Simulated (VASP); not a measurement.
# SnGe in VASP: how settings move the PBEsol relaxation

Aim: see what changed inputs do to the PBEsol relaxation of zincblende SnGe. This is a trial cell built on a prototype, not taken from a measured structure, and it needn't be the compound's ground state.

Code: VASP 6.6.1. PAW datasets, plane waves. No spin polarisation. The prototype was imposed, so other structures may be more stable.

### 1 The structure to begin with

The cell comes from an earlier relaxation with PBE in another program.

Space group F-43m (No. 216), cubic; conventional cell a = 6.218 Å, 30.05 Å³ an atom. Around Sn lie 4 Ge at 2.69 Å; around Ge lie 4 Sn at 2.69 Å.

As a file:

```cif
data_structure
_symmetry_space_group_name_H-M 'P 1'
_symmetry_Int_Tables_number 1
_cell_length_a 4.3970
_cell_length_b 4.3970
_cell_length_c 4.3970
_cell_angle_alpha 60.000
_cell_angle_beta 60.000
_cell_angle_gamma 60.000
_cell_volume 60.11
loop_
_atom_site_label
_atom_site_type_symbol
_atom_site_fract_x
_atom_site_fract_y
_atom_site_fract_z
_atom_site_occupancy
Sn1 Sn 0.00000 0.00000 0.00000 1
Ge1 Ge 0.25000 0.25000 0.25000 1
```

The PBEsol run on sound settings gave: energy (σ→0) -9.0697 eV, final volume 28.638 Å³/atom.

### 2 Variant 1

INCAR

```
ENCUT = 600.000000
SIGMA = 0.020000
EDIFF = 1.00e-07
EDIFFG = -5.00e-03
GGA = PS
PREC = Accurate
IBRION = 2
ISIF = 3
ISMEAR = -1
NBANDS = 21
NELM = 120
NSW = 40
LASPH = .TRUE.
LCHARG = .FALSE.
LWAVE = .FALSE.
LREAL = .FALSE.
NELECT = 28.1
```

KPOINTS

```
KPOINTS created by Atomic Simulation Environment
0
Gamma
6 6 6
0 0 0
```

POSCAR

```
Sn Ge
 1.0000000000000000
     0.0000000000000000    3.1091231586591657    3.1091231586591657
     3.1091231586591657    0.0000000000000000    3.1091231586591657
     3.1091231586591657    3.1091231586591657    0.0000000000000000
 Sn  Ge
   1   1
Cartesian
  0.0000000000000000  0.0000000000000000 -0.0000000000000000
  1.5545615793295828  1.5545615793295828  1.5545615793295828
```

The run uses the recommended PBE PAW datasets (28 valence electrons a neutral cell).

Run with:

```bash
> mpirun -np 1 vasp_std
```

Standard output, without the iteration lines:

```text
POSCAR found type information on POSCAR SnGe
 POSCAR found :  2 types and       2 ions
 -----------------------------------------------------------------------------
|                                                                             |
|                                                                             |
|     You enforced a specific xc type in the INCAR file but a different       |
|     I HOPE YOU KNOW WHAT YOU ARE DOING!                                     |
|                                                                             |
 -----------------------------------------------------------------------------

 LDA part: xc-table for (Slater+PW92), standard interpolation
 POSCAR, INCAR and KPOINTS ok, starting setup
 FFT: planning ... GRIDC
 FFT: planning ... GRID_SOFT
 FFT: planning ... GRID
 WAVECAR not read
 entering main loop
 the old and the new charge density differ
    0.311E+00
 curvature:   0.00 expect dE= 0.000E+00 dE for cont linesearch  0.000E+00
 search vector abs. value=  0.602E-02
 bond charge predicted
 trial-energy change:   -0.002360  1 .order   -0.002403   -0.006025    0.001219
 bond charge predicted
 curvature:  -0.42 expect dE=-0.243E-04 dE for cont linesearch -0.243E-04
 ZBRENT: interpolating
 opt :   0.8835  next Energy=    -8.587209 (dE=-0.249E-02)
 bond charge predicted
 curvature:  -0.29 expect dE=-0.193E-04 dE for cont linesearch -0.193E-04
 ZBRENT: interpolating
 opt :   0.8541  next Energy=    -8.587200 (dE=-0.248E-02)
 bond charge predicted
 curvature:  -0.12 expect dE=-0.448E-06 dE for cont linesearch -0.448E-06
 search vector abs. value=  0.369E-05
 reached required accuracy - stopping structural energy minimisation
```

OSZICAR:

```text
N       E                     dE             d eps       ncg     rms          rms(c)
DAV:   1     0.226559510363E+03    0.22656E+03   -0.15574E+04   712   0.294E+03
DAV:   2     0.274924296249E+02   -0.19907E+03   -0.19335E+03   672   0.641E+02
DAV:   3    -0.715188249903E+01   -0.34644E+02   -0.34343E+02   777   0.167E+02
DAV:   4    -0.870968649508E+01   -0.15578E+01   -0.15571E+01   752   0.394E+01
DAV:   5    -0.875103587878E+01   -0.41349E-01   -0.41347E-01   871   0.661E+00    0.311E+00
DAV:   6    -0.862308645237E+01    0.12795E+00   -0.11858E-01   920   0.342E+00    0.176E+00
DAV:   7    -0.858467976579E+01    0.38407E-01   -0.80506E-02   717   0.270E+00    0.307E-01
DAV:   8    -0.858432532390E+01    0.35444E-03   -0.10310E-02   752   0.124E+00    0.874E-02
DAV:   9    -0.858464382350E+01   -0.31850E-03   -0.90740E-04   777   0.279E-01    0.478E-02
DAV:  10    -0.858471723659E+01   -0.73413E-04   -0.13796E-04   745   0.153E-01    0.940E-03
DAV:  11    -0.858471986644E+01   -0.26299E-05   -0.23521E-05   870   0.801E-02    0.508E-03
DAV:  12    -0.858472034403E+01   -0.47759E-06   -0.33978E-06   760   0.231E-02    0.139E-03
DAV:  13    -0.858472051494E+01   -0.17090E-06   -0.36202E-07   744   0.734E-03    0.655E-04
DAV:  14    -0.858472051691E+01   -0.19736E-08   -0.23033E-08   461   0.166E-03
   1 F= -.85847205E+01 E0= -.85842985E+01  d E =-.858472E+01
       N       E                     dE             d eps       ncg     rms          rms(c)
DAV:   1    -0.871944281745E+01   -0.13472E+00   -0.23065E+00   807   0.260E+01    0.201E+00
DAV:   2    -0.861716411042E+01    0.10228E+00   -0.15126E-01   861   0.659E+00    0.976E-01
DAV:   3    -0.858901893675E+01    0.28145E-01   -0.65160E-02   907   0.388E+00    0.201E-01
DAV:   4    -0.858718015633E+01    0.18388E-02   -0.46145E-03   900   0.105E+00    0.691E-02
DAV:   5    -0.858708525825E+01    0.94898E-04   -0.21109E-04   907   0.196E-01    0.317E-02
DAV:   6    -0.858708293436E+01    0.23239E-05   -0.15363E-05   762   0.467E-02    0.114E-02
DAV:   7    -0.858708107417E+01    0.18602E-05   -0.52731E-06   920   0.407E-02    0.239E-03
DAV:   8    -0.858708092674E+01    0.14743E-06   -0.35008E-07   727   0.578E-03    0.639E-04
DAV:   9    -0.858708080784E+01    0.11889E-06   -0.85216E-08   426   0.507E-03    0.462E-04
DAV:  10    -0.858708081744E+01   -0.95970E-08   -0.12307E-08   421   0.127E-03
   2 F= -.85870808E+01 E0= -.85868235E+01  d E =-.236030E-02
       N       E                     dE             d eps       ncg     rms          rms(c)
DAV:   1    -0.859117127152E+01   -0.40905E-02   -0.67343E-02   802   0.430E+00    0.351E-01
DAV:   2    -0.858807321115E+01    0.30981E-02   -0.46488E-03   866   0.117E+00    0.169E-01
DAV:   3    -0.858724291594E+01    0.83030E-03   -0.18605E-03   912   0.659E-01    0.364E-02
DAV:   4    -0.858719333985E+01    0.49576E-04   -0.12733E-04   887   0.174E-01    0.118E-02
DAV:   5    -0.858719228057E+01    0.10593E-05   -0.51991E-06   899   0.301E-02    0.542E-03
DAV:   6    -0.858719228680E+01   -0.62309E-08   -0.40168E-07   718   0.754E-03
   3 F= -.85871923E+01 E0= -.85869109E+01  d E =-.247177E-02
       N       E                     dE             d eps       ncg     rms          rms(c)
DAV:   1    -0.858760741303E+01   -0.41513E-03   -0.72250E-03   802   0.142E+00    0.115E-01
DAV:   2    -0.858727851471E+01    0.32890E-03   -0.49745E-04   876   0.382E-01    0.553E-02
DAV:   3    -0.858718820984E+01    0.90305E-04   -0.20178E-04   902   0.217E-01    0.118E-02
DAV:   4    -0.858718030895E+01    0.79009E-05   -0.13851E-05   895   0.574E-02    0.386E-03
DAV:   5    -0.858717972781E+01    0.58113E-06   -0.58080E-07   872   0.102E-02    0.178E-03
DAV:   6    -0.858717970777E+01    0.20047E-07   -0.37947E-08   401   0.247E-03
   4 F= -.85871797E+01 E0= -.85869066E+01  d E =-.245919E-02
       N       E                     dE             d eps       ncg     rms          rms(c)
DAV:   1    -0.858730293462E+01   -0.12321E-03   -0.19313E-03   807   0.731E-01    0.595E-02
DAV:   2    -0.858721298051E+01    0.89954E-04   -0.13316E-04   876   0.198E-01    0.286E-02
DAV:   3    -0.858718955050E+01    0.23430E-04   -0.53729E-05   902   0.112E-01    0.612E-03
DAV:   4    -0.858718897894E+01    0.57157E-06   -0.36785E-06   900   0.296E-02    0.199E-03
DAV:   5    -0.858718909070E+01   -0.11176E-06   -0.11928E-07   450   0.521E-03    0.816E-04
DAV:   6    -0.858718910451E+01   -0.13815E-07   -0.33890E-08   391   0.247E-03
   5 F= -.85871891E+01 E0= -.85869118E+01  d E =-.246859E-02
```

Parts of OUTCAR:

```text
k-points           NKPTS =     16   k-points in BZ     NKDIM =     16   number of bands    NBANDS=     21

   NELECT =      28.1000    total number of electrons

   dimension x,y,z NGX =    36 NGY =   36 NGZ =   36
   dimension x,y,z NGXF=    72 NGYF=   72 NGZF=   72

  energy-cutoff  :      600.00
  volume of cell :       61.19
      direct lattice vectors                 reciprocal lattice vectors
     0.000000000  3.127605628  3.127605628    -0.159866703  0.159866703  0.159866703
     3.127605628 -0.000000000  3.127605628     0.159866703 -0.159866703  0.159866703
     3.127605628  3.127605628  0.000000000     0.159866703  0.159866703 -0.159866703

 k-points in reciprocal lattice and weights: KPOINTS created by Atomic Simulation Env
   0.00000000  0.00000000  0.00000000       0.005
   0.16666667  0.00000000  0.00000000       0.037
   0.33333333  0.00000000  0.00000000       0.037
   0.50000000  0.00000000  0.00000000       0.019
   0.16666667  0.16666667  0.00000000       0.028
   0.33333333  0.16666667  0.00000000       0.111
   0.50000000  0.16666667  0.00000000       0.111
  -0.33333333  0.16666667  0.00000000       0.111
[... 8 more k-points ...]

 E-fermi :   4.5305

 k-point     1 :       0.0000    0.0000    0.0000
  band No.  band energies     occupation
      1     -19.9002      2.00000
      2     -19.9002      2.00000
      3     -19.9002      2.00000
      4     -19.8857      2.00000
      5     -19.8857      2.00000
      6     -16.8503      2.00000
      7     -16.8503      2.00000
      8     -16.8503      2.00000
      9     -16.8170      2.00000
     10     -16.8170      2.00000
     11      -6.5786      2.00000
     12       3.3012      2.00000
     13       4.5433      0.69031
     14       4.5433      0.69025
     15       4.5433      0.69025
     16       6.8459      0.00000
     17       6.8459      0.00000
     18       6.8459      0.00000
     19       9.8893      0.00000
     20      12.9639      0.00000
     21      12.9639      0.00000

 k-point     2 :       0.1667    0.0000    0.0000
  band No.  band energies     occupation
      1     -19.9004      2.00000
      2     -19.9004      2.00000
      3     -19.9001      2.00000
      4     -19.8853      2.00000
      5     -19.8853      2.00000
      6     -16.8515      2.00000
      7     -16.8478      2.00000
      8     -16.8478      2.00000
      9     -16.8172      2.00000
     10     -16.8172      2.00000
     11      -6.3069      2.00000
     12       1.3937      2.00000
     13       4.1225      2.00000
     14       4.1225      2.00000
     15       4.8745      0.00000
     16       7.4003      0.00000
     17       7.4004      0.00000
     18       7.8336      0.00000
     19      11.1103      0.00000
     20      11.9038      0.00000
     21      11.9038      0.00000

[... the tables of k-points 3 to 16 left out ...]

  Total       -0.0071436     -0.0071436     -0.0071436      0.0000000      0.0000000      0.0000000
  in kB       -0.1870510     -0.1870510     -0.1870510      0.0000000      0.0000000      0.0000000
  external PRESSURE =      -0.1870510 kB  Pullay stress =       0.0000000 kB

 POSITION                                       TOTAL-FORCE (eV/Angst)
 -----------------------------------------------------------------------------------
      0.00000     -0.00000      0.00000         0.000000     -0.000000      0.000000
      1.56380      1.56380      1.56380        -0.000000      0.000000     -0.000000
 -----------------------------------------------------------------------------------
    total drift:                               -0.000000     -0.000000     -0.000000

  FREE ENERGIE OF THE ION-ELECTRON SYSTEM (eV)
  ---------------------------------------------------
  free  energy   TOTEN  =        -8.5871891045 eV

  energy  without entropy=       -8.5866344451  energy(sigma->0) =       -8.58691177
```

CONTCAR

```
Sn Ge
   1.00000000000000
     0.0000000000000000    3.1276056277004831    3.1276056277004831
     3.1276056277004831   -0.0000000000000000    3.1276056277004831
     3.1276056277004831    3.1276056277004831    0.0000000000000000
  Sn              Ge
     1     1
Direct
     0.0000000000000000    0.0000000000000000    0.0000000000000000
     0.2500000000000000    0.2500000000000000    0.2500000000000000

  0.00000000E+00  0.00000000E+00  0.00000000E+00
  0.00000000E+00  0.00000000E+00  0.00000000E+00
```

Run time: 35 s. Hardware: 1 MPI rank of Intel Xeon 6975P-C, shared host; peak memory 0.23 GiB.

The steps:

| step | energy change (meV/atom) | largest force (eV/Å) | pressure (GPa) | volume (Å³/atom) |
| --- | --- | --- | --- | --- |
| 1 | 0.0 | 0.0000 | 0.77 | 30.055 |
| 2 | -1.2 | 0.0000 | -0.15 | 30.687 |
| 3 | -1.2 | 0.0000 | 0.07 | 30.577 |
| 4 | -1.2 | 0.0000 | -0.08 | 30.613 |
| 5 | -1.2 | 0.0000 | -0.02 | 30.594 |

Changed: NELECT = 28.1. VASP runs to the end. Its total energy is on another scale than the reference's; the final volume goes from 28.64 to 30.59 Å³/atom. The pressure of a charged cell depends on the background and is no physical response. The cell is charged, with a uniform background to balance it.

### 3 Comparison

| run | changed | ending | energy change (meV/atom) | volume (Å³/atom) | electronic steps | time | usable |
| --- | --- | --- | --- | --- | --- | --- | --- |
| ref. | – | converged | 0 | 28.638 | – | – | yes |
| 1 | NELECT = 28.1 | converged | – | 30.594 | 42 | 35 s | no |

The altered input ended normally, but is faulty or unsound.
